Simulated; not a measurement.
# Polarity and tunnelling in Mg/AlN/TaN, part 3 of 6

Wanted: the change of resistance of Mg/AlN/TaN with the barrier's polarity. The lower electrode is Mg hcp(0001), the upper one TaN rock salt(111); the barrier is AlN zinc blende(111) (whole bilayers). In the first transport cell, after relaxation, the nearest pair of electrode and barrier is Mg–N at 2.44 Å, at a slant, at the lower face and Ta–Al at 3.14 Å, at a slant, at the upper one. All share a net of side 3.151 Å, which strains the lower electrode by -1.2 %, the upper one by +0.8 % and the barrier by +1.3 %, against typed lattice constants near PBE's. The first steps treat the bulk electrodes alone.

PBE DFT, plane waves, PAW files (the session's first sound run).

So far. Step 4 (Relaxation, box 39.4 Å, polarity N face on the lower …): The largest force component on a free atom ends at 0.031 eV/Å. At one or more of this run's solves the program warned of density in the dipole ramp over its bound, where dipole, forces and levels can be off.

**5. T(E) of the junction, polarity N face on the lower electrode, gap between the electrodes 12.57 Å**

This step: PBE DFT, plane waves, PAW files; ballistic transmission by layer matching between semi-infinite leads.

System of this step: Mg/AlN/TaN. The cell holds 30 atoms: 11 Mg, 9 N, 4 Al and 6 Ta. Cell: a = 3.151 Å, b = 3.151 Å, c = 64.998 Å, α = 90.0°, β = 90.0°, γ = 120.0°. Regions: left electrode, 11 atoms (11 Mg); barrier, 8 atoms (4 N and 4 Al); right electrode, 11 atoms (6 Ta and 5 N). Vacuum lies along c.

The relaxed core is set between ideal electrode layers (this cell holds 8 atomic planes between the electrodes; where that differs from the relaxed slab, whole periods were copied in or cut out without a new relaxation), which the solver continues as semi-infinite leads. A wide energy window on a coarse mesh (12×12) shows where the Fermi level lies against the barrier's bands; the projected density of states shows how far the metals' states reach in.

Contents of input.yaml:

```yaml
crystal:
  lattice:
    - [3.151, 0.0, 0.0]
    - [-1.5755, 2.7288460473, 0.0]
    - [0.0, 0.0, 64.9978670938]
  atoms:
    - { symbol: Mg, position: [0.33333333, 0.66666667, 0.1076958416] }
    - { symbol: Mg, position: [0.0, 0.0, 0.1476210598] }
    - { symbol: Mg, position: [0.33333333, 0.66666667, 0.1875462781] }
    - { symbol: Mg, position: [0.0, 0.0, 0.2274714963] }
    - { symbol: Mg, position: [0.33333333, 0.66666667, 0.2673967145] }
    - { symbol: Mg, position: [0.0, 0.0, 0.3073219327] }
    - { symbol: Mg, position: [0.33333333, 0.66666667, 0.347247151] }
    - { symbol: Mg, position: [0.0, 0.0, 0.3871723692] }
    - { symbol: Mg, position: [0.33333333, 0.66666667, 0.4270975874] }
    - { symbol: Mg, position: [0.0, 0.0, 0.4670228056] }
    - { symbol: Mg, position: [0.33333333, 0.66666667, 0.5054233221] }
    - { symbol: "N", position: [0.66666667, 0.33333333, 0.5304779575] }
    - { symbol: Al, position: [0.0, 0.0, 0.5414749732] }
    - { symbol: "N", position: [0.0, 0.0, 0.570431913] }
    - { symbol: Al, position: [0.33333333, 0.66666667, 0.5804888366] }
    - { symbol: "N", position: [0.33333333, 0.66666667, 0.6094606698] }
    - { symbol: Al, position: [0.66666667, 0.33333333, 0.6195263589] }
    - { symbol: "N", position: [0.66666667, 0.33333333, 0.6485187007] }
    - { symbol: Al, position: [0.0, 0.0, 0.659428795] }
    - { symbol: Ta, position: [0.33333333, 0.66666667, 0.6988558513] }
    - { symbol: "N", position: [0.66666667, 0.33333333, 0.7178894467] }
    - { symbol: Ta, position: [0.0, 0.0, 0.7372688591] }
    - { symbol: "N", position: [0.33333333, 0.66666667, 0.7566482715] }
    - { symbol: Ta, position: [0.66666667, 0.33333333, 0.7760276839] }
    - { symbol: "N", position: [0.0, 0.0, 0.7954070963] }
    - { symbol: Ta, position: [0.33333333, 0.66666667, 0.8147865087] }
    - { symbol: "N", position: [0.66666667, 0.33333333, 0.8341659212] }
    - { symbol: Ta, position: [0.0, 0.0, 0.8535453336] }
    - { symbol: "N", position: [0.33333333, 0.66666667, 0.872924746] }
    - { symbol: Ta, position: [0.66666667, 0.33333333, 0.8923041584] }
kpoints:
  mp_grid: { grid: [12, 12, 1] }
scf:
  occupations: { method: fermi_dirac, width: 0.1 }
  max_iter: 150
hamiltonian:
  xc: pbe
output:
  transmission:
    kmesh: [12, 12]
    e_range: [-2.5, 2.5]
    de: 0.1
    leads: [[4, 6], [24, 26]]
  dos: { projected: true, e_range: [-6, 5], de: 0.05 }
  write_potential: true
  write_density: true
  volumetric_format: npy
  elf: true
```

Launch:

```
$ dft run input.yaml --threads 4 --pin off --max-ram 10240MiB --backend cpu --events-out ev --progress --plain --runs-dir out
```

Numbers of over 12 decimals in the logs are rounded to 6 here.

The log of the run:

```text
[...]
Crystal: 30 atoms, lattice volume = 558.890 Å³
Basis set: ecut = 420 eV, 10789 PW (Γ)
Bands: 153, of which v1, the nominal top of the filled ones, is band 123 counted from 1 (122 counted from 0)
Symmetry: 6 space group operations
[...]
k-points: 19 of 144 (time reversal used)
[...]
SCF iter   1: F=—  HF=-86379.714990 eV  |F-HF|=—  |Δ(HF+E_count)|=         —  Δρ=1.84e-2  dr2=1.02e3  ethr=1.77e-3  ⟨swp⟩=11.0  Hψ=15431  notcnv=0  defer=23
[...]
SCF iter  11: F=-86377.511769 eV  HF=-86377.511769 eV  |F-HF|=6.85e-8  |Δ(HF+E_count)|=   3.29e-8  Δρ=1.80e-6  dr2=8.10e-8  ethr=4.08e-11  ⟨swp⟩=17.5  Hψ=11467  notcnv=0
SCF 1 converged in 11 iterations: F = -86377.511769 eV  dr2 = 8.10e-8
[...]
transmission: 116 of 1159 steps passed
transmission: 232 of 1159 steps passed
[...]
transmission: 1159 of 1159 steps passed
WARN: The output density's exchange-correlation potential varies sharply where the density is thin. Do not read a vacuum level from v_tot or v_xc, or from such a field of the output density. On a cell that repeats whose density bears no net charge and no dipole along the vacuum's axis use v_es (v_loc + v_h of the components); under efield.dipole_correction with no amplitude use v_es + v_field, which holds any externa [...]
SCF converged after 11 iterations
Free energy (F): -86377.511769 eV
[...]
Internal energy: -86377.126990 eV  (E = F + TS)
E sigma→0 (E₀):  -86377.319380 eV
Entropy (-TS):   -0.384779 eV (-12.826 meV/atom)
Fermi energy:    7.960467 eV
[...]
--- Band table (eV; the first three rows and the last of 19) ---
  k-point 0: bands = [... 119 lower, 6.5214, 6.6444, 6.6444, 6.7303, 7.1196, 7.2613, 7.5656, 7.5656, ... 26 higher]
  k-point 1: bands = [... 119 lower, 6.3853, 6.7466, 6.8364, 6.9708, 7.2208, 7.3976, 7.4832, 7.7312, ... 26 higher]
  k-point 2: bands = [... 119 lower, 6.7660, 6.8019, 7.1644, 7.3556, 7.4346, 7.7757, 7.7823, 8.1169, ... 26 higher]
  k-point 18: bands = [... 119 lower, 7.7848, 7.9236, 8.0154, 8.0290, 8.1228, 8.1440, 8.1823, 8.2099, ... 26 higher]
--- Transmission ---
  basis      : 73 plane waves across, 61 finite elements along
  points     : 19, standing for a mesh of 12 x 12
  energies   : 51 from -2.500000 to 2.500000 eV about the Fermi level, 0.100000 eV apart; the leads are filled to 0.000000 eV, and channels, transmission and decay are at 0.000000 eV
  crystal 0  : Mg2, at the sites [4, 6], period 5.1901 Å, over 25.95 Å; its Hamiltonian steps by up to 24.0 meV
    offset         : up to 0.0000 Å between an atom of the period and one for which it stands
    channels       : 7.569444e-1 a spin
    conductance    : none, the energies end too early or step too widely for 300 K: set another output.transmission.e_range or a lower de, or, where they end at an eighth of basis.ecutwfc, a higher one
    slowest decay  : 0.0096 /Å at (0.4167, 0.1667)
  crystal 1  : Ta1N1, at the sites [24, 26], period 2.5192 Å, over 12.60 Å; its Hamiltonian steps by up to 80.7 meV: too much for a lead, lay more layers or, if its atoms are ordered, name the step of that order
[...]
channels       : 1.833333e0 a spin
[...]
slowest decay  : 0.0132 /Å at (0.3333, 0.3333)
  junction   : crystal 0 to crystal 1, 19.38 to 50.32 Å
    transmission   : 1.232132e-2 a spin
[...]
```

It took 2.6 min on 4 threads of Arm Neoverse V1, shared host; peak memory 2.9 GiB; 9.7 min of CPU time.

This run has no spin polarisation although its electron count is odd.

Numbers from this step:

* free energy: -86377.5118 eV
* Fermi energy: 7.960 eV
* level to which the leads are filled: 0 eV from the Fermi level
* transmission at the Fermi level (a spin, zone mean): 0.01232
* channels of the lower lead: 0.7569
* channels of the upper lead: 1.833
* potential step in the lower lead: 24 meV
* potential step in the upper lead: 80.7 meV

One spin. Table of transmission, zone mean by energy, zero at the Fermi level:

```
energy (eV)  transmission, zone mean
      -2.50                  0.00326
      -2.30                   0.0139
      -2.00                   0.0318
      -1.80                  0.00651
      -1.50                  0.00534
      -1.30                   6.6e-4
      -1.10                  0.00158
      -0.80                   7.7e-4
      -0.60                   7.1e-4
      -0.40                   7.2e-4
      -0.10                  0.00144
       0.00                   0.0123
       0.10                  0.00220
       0.40                  0.00119
       0.60                  0.00155
       0.80                  0.00191
       1.10                  0.00420
       1.20                   0.0151
       1.30                   0.0122
       1.50                   0.0223
       1.80                   0.0314
       2.00                   0.0349
       2.30                   0.0440
       2.50                   0.0553
```

One spin. Open channels, zone mean against energy, zero at the Fermi level:

```
energy (eV)  lower lead  upper lead
      -2.50       0.840       0.812
      -2.40       0.840       0.854
      -2.20       0.840       0.938
      -2.10       0.861        1.03
      -2.00       0.882        1.12
      -1.80       0.965        1.24
      -1.70           1        1.33
      -1.60           1        1.29
      -1.40           1        1.38
      -1.30       0.965        1.42
      -1.10        1.05        1.42
      -1.00        1.01        1.54
      -0.90        1.05        1.54
      -0.70       0.757        1.67
      -0.60       0.715        1.75
      -0.50       0.757        1.71
      -0.30       0.924        1.83
      -0.20       0.882        1.96
      -0.10        1.01        1.96
       0.00       0.757        1.83
       0.10       0.840        1.96
       0.20       0.924        1.93
       0.30       0.896        2.01
       0.50       0.896        1.97
       0.60        1.27        1.89
       0.70        1.17        2.10
       0.90        1.44        2.39
       1.00        1.35        2.35
       1.10        1.23        2.43
       1.30        1.23        2.51
       1.40        1.27        2.68
       1.60        1.23        3.06
       1.70        1.28        3.02
       1.80        1.30        3.27
       2.00        1.30        3.52
       2.10        1.34        3.67
       2.20        1.30        3.40
       2.40        1.47        2.96
       2.50        1.55        2.79
```

Transmission over k1 and k2. At 0.0000 eV from the Fermi level; zeros and values more than six decades under the largest are shown at that floor.

log10 of the mean of each cell; the least values stand at a floor. Values, 12 rows by 12 columns:
```
-1.0 -6.8 -2.4 -4.0 -4.0 -2.4 -6.8 -1.0 -6.8 -6.8 -6.8 -6.8
-6.8 -2.4 -2.8 -6.8 -6.8 -6.8 -2.8 -2.4 -6.8 -6.8 -6.8 -6.8
-3.3 -4.0 -6.8 -3.2 -3.7 -3.7 -3.2 -6.8 -4.0 -3.3 -6.8 -6.8
-6.8 -4.0 -6.8 -3.7 -3.3 -3.0 -3.3 -3.7 -6.8 -4.0 -6.8 -6.8
-1.0 -2.4 -6.8 -3.7 -3.0 -2.2 -2.2 -3.0 -3.7 -6.8 -2.4 -1.0
-0.8 -6.8 -2.8 -3.2 -3.3 -2.2 -1.7 -2.2 -3.3 -3.2 -2.8 -6.8
-1.0 -1.0 -2.4 -6.8 -3.7 -3.0 -2.2 -2.2 -3.0 -3.7 -6.8 -2.4
-6.8 -6.8 -6.8 -4.0 -6.8 -3.7 -3.3 -3.0 -3.3 -3.7 -6.8 -4.0
-3.3 -6.8 -6.8 -3.3 -4.0 -6.8 -3.2 -3.7 -3.7 -3.2 -6.8 -4.0
-6.8 -6.8 -6.8 -6.8 -6.8 -2.4 -2.8 -6.8 -6.8 -6.8 -2.8 -2.4
-1.0 -6.8 -6.8 -6.8 -6.8 -1.0 -6.8 -2.4 -4.0 -4.0 -2.4 -6.8
-0.8 -1.0 -6.8 -3.3 -6.8 -1.0 -0.8 -1.0 -6.8 -3.3 -6.8 -1.0
```
Columns: k1 (b1) from -0.5 to 0.417; rows upwards: k2 (b2) from -0.5 to 0.417.

Open channels of the lower lead over k1 and k2. At 0.0000 eV from the Fermi level.

Values, 12 rows by 12 columns:
```
2.00 0.00 1.00 1.00 1.00 1.00 0.00 2.00 0.00 0.00 0.00 0.00
0.00 1.00 1.00 0.00 0.00 0.00 1.00 1.00 0.00 0.00 3.00 0.00
1.00 1.00 0.00 1.00 1.00 1.00 1.00 0.00 1.00 1.00 0.00 0.00
0.00 1.00 0.00 1.00 1.00 1.00 1.00 1.00 0.00 1.00 0.00 0.00
2.00 1.00 0.00 1.00 1.00 1.00 1.00 1.00 1.00 0.00 1.00 2.00
2.00 0.00 1.00 1.00 1.00 1.00 1.00 1.00 1.00 1.00 1.00 0.00
2.00 2.00 1.00 0.00 1.00 1.00 1.00 1.00 1.00 1.00 0.00 1.00
0.00 0.00 0.00 1.00 0.00 1.00 1.00 1.00 1.00 1.00 0.00 1.00
1.00 0.00 0.00 1.00 1.00 0.00 1.00 1.00 1.00 1.00 0.00 1.00
0.00 0.00 3.00 0.00 0.00 1.00 1.00 0.00 0.00 0.00 1.00 1.00
2.00 0.00 0.00 0.00 0.00 2.00 0.00 1.00 1.00 1.00 1.00 0.00
2.00 2.00 0.00 1.00 0.00 2.00 2.00 2.00 0.00 1.00 0.00 2.00
```
Columns: k1 (b1) from -0.5 to 0.417; rows upwards: k2 (b2) from -0.5 to 0.417.

Open channels of the upper lead over k1 and k2. At 0.0000 eV from the Fermi level.

Ten even steps from '_' (0.00) to '@' (3.00):
```
----**----**------****--
--**--******--**--**__**
**--**@@@@@@@@**--******
----**@@@@@@@@@@**------
--****@@@@@@@@@@@@****--
------@@@@@@@@@@@@@@----
----****@@@@@@@@@@@@****
--------**@@@@@@@@@@**--
********--**@@@@@@@@**--
--**__**--**--******--**
----****------**----**--
------**----------**----
```
Columns: k1 (b1) from -0.5 to 0.417; rows upwards: k2 (b2) from -0.5 to 0.417.

Projected DOS an atom over height of the atomic layer and energy from the Fermi level. Layers: Mg Mg Mg Mg Mg Mg Mg Mg Mg Mg Mg N Al N Al N Al N Al Ta N Ta N Ta N Ta N Ta N Ta; projections on atoms miss part of the total, and the computed bands can run out at the top of the range; a column is the mean of 2 neighbouring layers, the last of those left over.

Ten even steps from '_' (0.01 states/eV) to '@' (1.10 states/eV), each cell a mean:
```
__________..--....--++%%%%++**
__________..::..__++####%%####
__________....____**@@%%%%@@@@
____________..____**@@%%%%@@%%
..________________++##**++**%%
............______==++====++++
..__......________====--====**
..........______..##--------++
__..__....________==::----::##
............______==::----::%%
::..........______--::::::::**
::::::::....____::##::::::::++
::::::::::..__..++++::::..::--
::::::::::..__--++--......::::
::::::::::..--**++--..........
::::::::::==##@@++::..__....__
::::::::::%%##**++::__________
::::::::::##****==..__________
..::::::::**++++==..__________
..::..::::====::::....::::....
..........----::--::--==--====
..........::::::----++==--==++
```
Columns: height of the atomic layer (Å) from 8.3 to 57.4 (not evenly spaced); rows upwards: energy from the Fermi level (eV) from -6 to 3.15.

Electrostatic potential energy in the ca plane at fractional y = 0.667, with atoms of Mg and Al and N and Ta within 0.2 Å of it. With pseudopotentials it is smooth inside the atoms' cores, unlike the true potential.

Ten even steps from '0' (-48 eV) to '9' (10 eV), each cell a mean:
```
89999999999988899999999998789999999999987899
89999999999988899999999988789999999999987899
99999889999998999998889998889999888999998899
99997546899999999975468999999998666798679999
99985002799999999850027999999987787784016999
99985002799999999840017999999986787674006999
99997436899999999974368999999998666798568999
99999888999999999998889999889999878999998999
```
Columns run along c (16.0 Å, from fractional 0.39 to 0.64 of the cell; values clipped at the 3rd and 97th percentile), rows up along a (3.2 Å). Atoms in or near the plane, at fractional coordinates: Mg at (0.43, 0.33), Mg at (0.51, 0.33), Al at (0.58, 0.33), N at (0.61, 0.33).

Valence density in the ca plane at fractional y = 0.667, with atoms of Mg and Al and N and Ta within 0.2 Å of it. It is the smooth field of the valence electrons, not physical close to the nuclei.

Values in e/Å³, 5 rows by 16 columns, each cell a mean:
```
0.3 0.4 0.1 0.2 0.2 0.3 0.5 0.2 0.2 0.2 0.5 0.6 0.6 0.3 0.8 0.5
0.2 0.3 0.2 0.4 0.3 0.2 0.4 0.2 0.2 0.6 0.4 0.4 0.4 0.5 0.5 0.4
0.1 0.1 0.3 2.0 0.8 0.1 0.1 0.1 0.7 3.5 0.9 0.2 0.8 2.0 0.3 0.2
0.1 0.1 0.4 2.7 1.0 0.1 0.1 0.1 0.9 4.1 1.2 0.2 1.1 2.6 0.3 0.2
0.2 0.3 0.2 0.7 0.4 0.1 0.2 0.1 0.3 1.4 0.5 0.3 0.5 0.8 0.4 0.3
```
Columns run along c (16.0 Å, from fractional 0.56 to 0.80 of the cell), rows up along a (3.2 Å). Atoms in or near the plane, at fractional coordinates: Al at (0.58, 0.33), N at (0.61, 0.33), Ta at (0.70, 0.33), N at (0.76, 0.33).

ELF in the ca plane at fractional y = 0.667, with atoms of Mg and Al and N and Ta within 0.2 Å of it. It is the smooth field of the valence electrons, not physical close to the nuclei.

Values, 5 rows by 16 columns, each cell a mean:
```
0.29 0.54 0.50 0.50 0.11 0.23 0.59 0.28 0.63 0.71 0.29 0.67 0.39 0.15 0.25 0.30
0.39 0.37 0.22 0.49 0.22 0.33 0.46 0.14 0.48 0.57 0.24 0.62 0.35 0.41 0.59 0.24
0.59 0.21 0.29 0.38 0.58 0.57 0.26 0.31 0.12 0.18 0.12 0.22 0.15 0.75 0.71 0.21
0.61 0.23 0.33 0.35 0.62 0.59 0.26 0.34 0.08 0.11 0.09 0.12 0.14 0.75 0.60 0.23
0.47 0.26 0.15 0.46 0.35 0.43 0.35 0.13 0.33 0.42 0.20 0.53 0.28 0.60 0.75 0.20
```
Columns run along c (16.0 Å, from fractional 0.39 to 0.64 of the cell), rows up along a (3.2 Å). Atoms in or near the plane, at fractional coordinates: Mg at (0.43, 0.33), Mg at (0.51, 0.33), Al at (0.58, 0.33), N at (0.61, 0.33).

At the Fermi level the transmission is 0.012, as a zone mean for one spin on this coarse mesh. At the Fermi level the layers of this cell's barrier hold from 0.017 to 0.44 states an eV and atom. In the worse lead the potential repeats within 81 meV, which the program flags as too much for a lead, so G carries that doubt.

(Continued in part 4 of 6.)

[Logs are printed without paths, hosts, clocks, repeated set-up lines and the standing remarks that a program may print on its own settings, such as how far it seeks lower states.]

[Hosts, paths, dates, database ids (printed as entryN), source tags and the programs' standing remarks are cut or masked in the printed files.]
